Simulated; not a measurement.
## MgCl2 (1T monolayer): the band gap by level of theory

All numbers come from a PAW code. Spin-unpolarised throughout. Whether this structure exists isn't addressed.

MgCl2 (1T monolayer), relaxed with r2SCAN. In-plane lattice: a = 3.640 Å, b = 3.640 Å, γ = 120.0°; thickness between the outer nuclei 2.73 Å. Mg has 6 Cl at 2.51 Å; Cl has 3 Mg at 2.51 Å.

```yaml
crystal:
  lattice:
    - [3.63965, 0.00000, 0.00000]
    - [-1.81982, 3.15203, 0.00000]
    - [0.00000, 0.00000, 29.38985]
  atoms:
    - { symbol: Mg, position: [0.00000, 0.00000, 0.30623] }
    - { symbol: Cl, position: [0.33333, 0.66667, 0.35273] }
    - { symbol: Cl, position: [0.66667, 0.33333, 0.25973] }
```
The sheet repeats along a and b alone.

Relaxed lattice by functional, symmetry kept:
```
functional   k mesh  a (Å)  thickness (Å)
       PBE  12×12×1  3.673           2.75
    r2SCAN  12×12×1  3.640           2.73
    PBEsol  12×12×1  3.619           2.74
       LDA  12×12×1  3.559           2.73
     HSE06    6×6×1  3.647           2.72
```

Gaps on the r2SCAN cell, each the least over its mesh and the special points:

| level | k mesh | gap (eV) | kind | edges | least direct gap (eV) |
| --- | --- | --- | --- | --- | --- |
| LDA | 12×12×1 | 5.81 | direct | Γ | 5.81 |
| PBE | 12×12×1 | 6.09 | direct | Γ | 6.09 |
| r2SCAN | 12×12×1 | 7.04 | direct | Γ | 7.04 |
| r2SCANh | 6×6×1 | 7.73 | direct | Γ | 7.73 |
| HSE06 | 6×6×1 | 7.47 | direct | Γ | 7.47 |
| PBE0 | 6×6×1 | 8.20 | direct | Γ | 8.20 |
| r2SCAN0 | 6×6×1 | 8.77 | direct | Γ | 8.77 |

PBE: smearing of 0.02 eV; the others have fixed occupations.
Wave cutoffs: 420 eV, 500 eV (r2SCAN, r2SCANh, r2SCAN0).

HSE06 gives a direct gap of 7.47 eV at Γ.

r2SCAN covers 68 % of the step from PBE to HSE06. Among these functionals the gap stays direct.

The meshes of the hybrids are coarse, so their gaps aren't converged to the digits shown.

Timing: 12 timed runs behind this (inputs of 3 atoms) needed 3.5 to 65 s of wall time each (median 9.3 s), on 2 threads of AMD EPYC 7R13 (Zen 3), plus one NVIDIA H100 GPU for 9 of the runs. For example: LDA single point, 3.5 s on 2 threads; PBE relaxation, 5.7 s on one NVIDIA H100 GPU, with 2 threads; PBE0 single point, 21 s on one NVIDIA H100 GPU, with 2 threads; r2SCAN0 single point, 65 s on one NVIDIA H100 GPU, with 2 threads. This isn't a like-for-like benchmark. The hosts were shared, so the times are rough. The program was a development build.
